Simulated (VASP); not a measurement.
# Settings for AlN: forces in the RPA

AlN, P1 (no. 1), 2 atoms in the cell. PBE, RPA forces; PAW potentials Al_GW, N_GW (PBE set). VASP 6.6.1.

Wanted: RPA forces within 0.02 eV/Å.

POSCAR:
```
AlN
1.0
    0.0000000000      2.1839935596      2.1839935596
    2.1839935596      0.0000000000      2.1839935596
    2.1839935596      2.1839935596      0.0000000000
Al N
1 1
Direct
    0.0049070000     -0.0625670000      0.0067090000
    0.2525160000      0.2028740000      0.2341290000
```

The series start from Plane-wave cutoff ENCUT (eV): 500; k mesh: 2x2x2; Frequency points NOMEGA: 10; FFT grid for exchange (PRECFOCK): Normal; NTAUPAR: by MAXMEM. Each series keeps the choices made before it, and each single choice may use up half of a tolerance. Times cover all steps of a run.

## Plane-wave cutoff ENCUT (eV)

| Plane-wave cutoff ENCUT (eV) | RPA forces, largest deviation (eV/Å) |
|---|---|
| 300 | 0.044 |
| 400 | 0.009 |
| 500 | 0.013 |
| 600 (reference) | 0.000 |

Chosen: 600; the next looser run is off by more than half of the tolerance, so convergence isn't shown beyond this value.

## k mesh

| k mesh | RPA forces, largest deviation (eV/Å) |
|---|---|
| 1x1x1 | 0.269 |
| 2x2x2 | 0.007 |
| 3x3x3 (reference) | 0.000 |

Chosen: 2x2x2, the loosest value from which every tighter one stays within half of the tolerance.

## Frequency points NOMEGA

| Frequency points NOMEGA | RPA forces, largest deviation (eV/Å) |
|---|---|
| 4 | 0.017 |
| 6 | 0.002 |
| 8 | 0.000 |
| 10 | 0.000 |
| 14 (reference) | 0.000 |

Chosen: 6.

## FFT grid for exchange (PRECFOCK)

| FFT grid for exchange (PRECFOCK) | RPA forces, largest deviation (eV/Å) | Time (s) |
|---|---|---|
| Normal | 0.000 | 220 |
| Fast | 0.064 | 114 |

Chosen: Normal; no other choice that stays within half of the tolerance saves 30 % of the time.

## NTAUPAR

| NTAUPAR | RPA forces, largest deviation (eV/Å) |
|---|---|
| by MAXMEM | 0.000 |
| 1 | 0.000 |
| 2 | 0.000 |

Chosen: by MAXMEM.

## All choices together

| Input | RPA forces, largest deviation (eV/Å) |
|---|---|
| defaults (naive) | 0.312 |
| chosen settings | 0.005 |
| reference settings throughout | 0.000 |

The chosen settings stay within the tolerance of the reference run, but the reference itself isn't shown to be converged in: Plane-wave cutoff ENCUT (eV).

Values of the reference run: RPA forces: -0.148, -0.8204, 0.3947, 0.1448, 0.8171, -0.3947 eV/Å.

## The input

INCAR.step1:
```
SYSTEM = AlN
  ALGO = Normal
  EDIFF = 1E-8
  ENCUT = 600
  GGA = PE
  ISMEAR = 0
  LASPH = .TRUE.
  LCHARG = .FALSE.
  LREAL = .FALSE.
  LWAVE = .TRUE.
  PREC = Accurate
  SIGMA = 0.05
```

INCAR.step2, as INCAR.step1 but for:
```
- ALGO = Normal
- LWAVE = .TRUE.
+ ALGO = RPAR
+ ISIF = 0
+ LFOCKSTD = .TRUE.
+ LRPAFORCE = .TRUE.
+ LWAVE = .FALSE.
+ MAXMEM = 3500
+ NOMEGA = 6
+ PRECFOCK = Normal
```

KPOINTS:
```
Automatic mesh
0
Gamma
  2 2 2
  0 0 0
```

Commands (each step's output is kept before the next begins):
```
cat potpaw_PBE.64/Al_GW/POTCAR potpaw_PBE.64/N_GW/POTCAR > POTCAR
cp INCAR.step1 INCAR
mpirun -np 4 vasp_std > vasp.out
cp INCAR.step2 INCAR
mpirun -np 4 vasp_std > vasp.out
```

The chosen input took VASP 6.6.1 220 s on 4 cores (Intel Xeon Platinum 8259CL @ 2.50GHz (Skylake/Cascade Lake)), a shared host.
